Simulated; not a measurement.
Trial structure of TaSb₂S₂, not yet relaxed:

This is a two-dimensional sheet: the third axis spans vacuum and isn't periodic.

```xyz
5
Lattice="4.4592 0.0000 0.0000 0.0000 4.4592 0.0000 0.0000 0.0000 21.0000" Properties=species:S:1:pos:R:3 pbc="T T F"
Ta    2.2296    2.2296   12.3113
Sb    0.0000    0.0000    7.1825
Sb    2.2296    2.2296    7.1825
S     0.0000    2.2296   13.8175
S     2.2296    0.0000   10.8050
```

All numbers below come from DFT PBE+D3(BJ), scalar-relativistic, plane waves, PAW. Plane waves to 420 eV, a k mesh through Γ of 4×4×1 on the computed 5-atom cell and Gaussian smearing (0.10 eV); collinear spin from starting moments 1.0 0.0 0.0 0.0 0.0 μB.

Formation energies are uncorrected and refer to the elements' standard structures at the same level.

Q: How far from equilibrium is it?

A: The largest force is 2.96 eV/Å, and the energy is +0.66 eV/atom against the elements. The shortest distance is 2.69 Å.

Q: How much does it gain on relaxing, and where does it end?

A: Relaxing gains about 0.77 eV/atom (the start's value is from the coarse mesh, so the gain is rough) in 38 ionic steps and ends at −0.11 eV/atom on the finer mesh. The symmetry stays pmm2 (No. 23). The area per atom shrinks by 24.3 %, from 4.0 to 3.0 Å². The shortest distance goes from 2.69 Å (Ta–S) to 2.32 Å (Ta–S). In-plane cell: a = 3.474 Å, b = 4.335 Å, γ = 90.0°, thickness 5.94 Å between the outermost nuclei. Ta at height 4.39 Å has 4 S at 2.32–2.33 Å; Sb at height 0.00 Å has 6 Sb at 3.09–3.47 Å; Sb at height 1.36 Å has 1 Ta at 3.03 Å, 2 S at 3.08 Å and 6 Sb at 3.09–3.47 Å.

The last run used a 12×10×1 mesh for its 5-atom cell and Gaussian smearing of 0.10 eV. Spin–orbit coupling, which can matter for Sb and Ta, is left out. An odd number of electrons in the primitive cell allows no gap without spin; a larger cell or a magnetic state could open one. The cell is a metal run without spin; a magnetic state may lie lower. The relaxation can't lower the symmetry of the start. Symmetry constrained the relaxation, so the result can be a saddle point.

Wall-clock times with 5 atoms in the input, where recorded: PBE+D3(BJ) single point, 82 s; PBE+D3(BJ) cell relaxation (3 runs), 95 s to 19 min each. They ran on one thread of Intel Xeon at 2.7 GHz. Launch command: `dft run input.yaml --threads 1 --pin off --max-ram 2560MiB --backend cpu --events-out ev --progress --plain --runs-dir out`. This isn't a like-for-like benchmark. The hosts were shared, and the program was a development build.
